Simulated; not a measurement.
Relaxed bulk HfB, space group Fm-3m (No. 225):

```cif
data_structure
_symmetry_space_group_name_H-M 'P 1'
_symmetry_Int_Tables_number 1
_cell_length_a 3.4180
_cell_length_b 3.4180
_cell_length_c 3.4180
_cell_angle_alpha 60.000
_cell_angle_beta 60.000
_cell_angle_gamma 60.000
_cell_volume 28.24
loop_
_atom_site_label
_atom_site_type_symbol
_atom_site_fract_x
_atom_site_fract_y
_atom_site_fract_z
_atom_site_occupancy
Hf1 Hf 0.50000 0.50000 0.50000 1
B1 B 0.00000 0.00000 0.00000 1
```

Miller indices refer to the conventional cell of Fm-3m (No. 225), a = 4.834 Å, b = 4.834 Å, c = 4.834 Å, α = 90.00°, β = 90.00°, γ = 90.00°.

The (111) slab of 9 planes, 11.2 Å thick with 15 Å of vacuum as cut; outer planes Hf (top) and Hf (bottom).

Theory: DFT PBE, scalar-relativistic, plane waves, PAW. Cutoff 420 eV; k points 12×12×1 on the computed 9-atom cell (Γ-centred); Gaussian smearing, width 0.10 eV; no spin polarisation. The cell repeats along c with a dipole correction in the vacuum.

The slab isn't stoichiometric (Hf5B4), so its surface energy depends on the chemical potentials; it is given with the excess atoms taken from the elements' standard states.

With the atoms at the bulk's places:

```json
{
  "Surface energy in the limit rich in the excess atoms' elements": "1.47 J/m²",
  "Work function": "4.11 eV"
}
```

Q: What changes when all atoms relax?

A: The energy falls by 0.400 J/m² a face, and the largest move is 0.20 Å.

```
Surface energy in the limit rich in the excess atoms' elements : 1.07 J/m²
Work function                                                  : 3.93 eV
```

```
plane (bottom to top)  atoms  spacing to next, bulk (Å)  relaxed (Å)  change (%)
                    1     Hf                      1.395        1.120       -19.8
                    2      B                      1.395        1.480        +6.1
                    3     Hf                      1.395        1.406        +0.8
                    4      B                      1.395        1.375        -1.5
                    5     Hf                      1.395        1.375        -1.5
                    6      B                      1.395        1.406        +0.8
                    7     Hf                      1.395        1.480        +6.1
                    8      B                      1.395        1.120       -19.8
                    9     Hf
```

Slabs this thin can still miss converged surface energies by a few hundredths of a J/m² and work functions by about a tenth of an eV. Other terminations of this plane can be more stable.

Spin-orbit coupling is left out, which matters for the bands of heavy elements. The rocksalt structure is a prototype's; whether HfB takes it wasn't checked.

The top two spacings change in opposite senses (-19.8 and +6.1 %).

Relaxation is concentrated in the Hf-B bilayer at each face. Cutting the crystal removes half of the outer Hf atoms' B neighbours, and the freed Hf 5d states can strengthen the remaining Hf-B back-bonds, which pulls the outer plane inward by 19.8 %. The B plane beneath then binds less strongly to the next Hf plane, and that spacing opens by 6.1 %. Deeper changes are small, as expected where metallic electrons screen the disturbance, though they neither alternate strictly nor shrink steadily.

The work function falls from 4.11 to 3.93 eV, opposite to what a rigid-ion picture predicts: moving positively charged Hf inward should weaken the surface dipole that lowers the work function. Charge redistribution in the shortened Hf-B bonds probably outweighs this displacement.

The relaxed surface energy of 1.07 J/m² is the lower bound for this termination with respect to the Hf chemical potential, since the excess Hf costs more as conditions become poorer in Hf.

Wall times, where recorded: PBE cell relaxation (2 atoms), 5.8 s; PBE single point (2 runs, 2 to 9 atoms), 0.88 to 21 s each; PBE relaxation (9 atoms), 84 s. They ran on 2 threads of Intel Xeon Platinum 8488C (Sapphire Rapids). Launch command: `dft run input.yaml --threads 2 --pin off --max-ram 5632MiB --backend cpu --events-out ev --progress --plain --runs-dir out`. The times give a sense of scale, and aren't a controlled comparison. The hosts were shared, and the program was a development build.
